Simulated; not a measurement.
# Relaxing SiAs2

The calculation used DFT PBE, scalar-relativistic, plane waves, PAW. Cutoff 420 eV, Γ-centred k mesh, Gaussian smearing, no spin polarisation in the final step.

SiAs2 was placed on the fluorite structure type (Fm-3m, No. 225), with Si in place of Ca, As in place of F, at a guessed volume.

```
CELL_PARAMETERS angstrom
0.00000 3.00194 3.00194
3.00194 0.00000 3.00194
3.00194 3.00194 0.00000
ATOMIC_POSITIONS crystal
Si 0.00000 0.00000 0.00000
As 0.25000 0.25000 0.25000
As 0.75000 0.75000 0.75000
```

Cell and atoms relax at zero pressure; the relaxation can't lower the symmetry of the start. After a coarse first stage the cell is made exact in the group found at 0.06 Å.

The zero of energy is the elements' standard structures at the same level; no fitted shifts are applied.

(1) Which crystal results?

(2) What are its volume, energy, density and gap?

Answers

(1) It keeps Fm-3m (No. 225). The result has the fluorite structure. Conventional cell: a = 6.206 Å. Around Si lie 8 As at 2.69 Å; As has 4 Si at 2.69 Å and 6 As at 3.10 Å.

Space group Fm-3m (No. 225). a = 6.206 Å, b = 6.206 Å, c = 6.206 Å, α = 90.00°, β = 90.00°, γ = 90.00°
```tsv
atom	site	symmetry	x	y	z
Si	4a	m-3m	0.0000	0.0000	0.0000
As	8c	-43m	0.2500	0.7500	0.7500
```

(2) The volume per atom is 19.92 Å³. The density is 4.94 g/cm³. The energy over the elements is 0.45 eV/atom and the gap on the 14×14×14 mesh is 0 eV (a metal).

The final run used a 14×14×14 mesh on its 3-atom cell and 0.10 eV smearing. For metals, differences of a few meV/atom aren't resolved. Symmetry constrained the relaxation, so the result can be a saddle point. The steps took of the order of 25 core-seconds in all.

Cost: 3 runs of about 0.42 core-minutes in all, on Arm Neoverse V2 (shared hosts).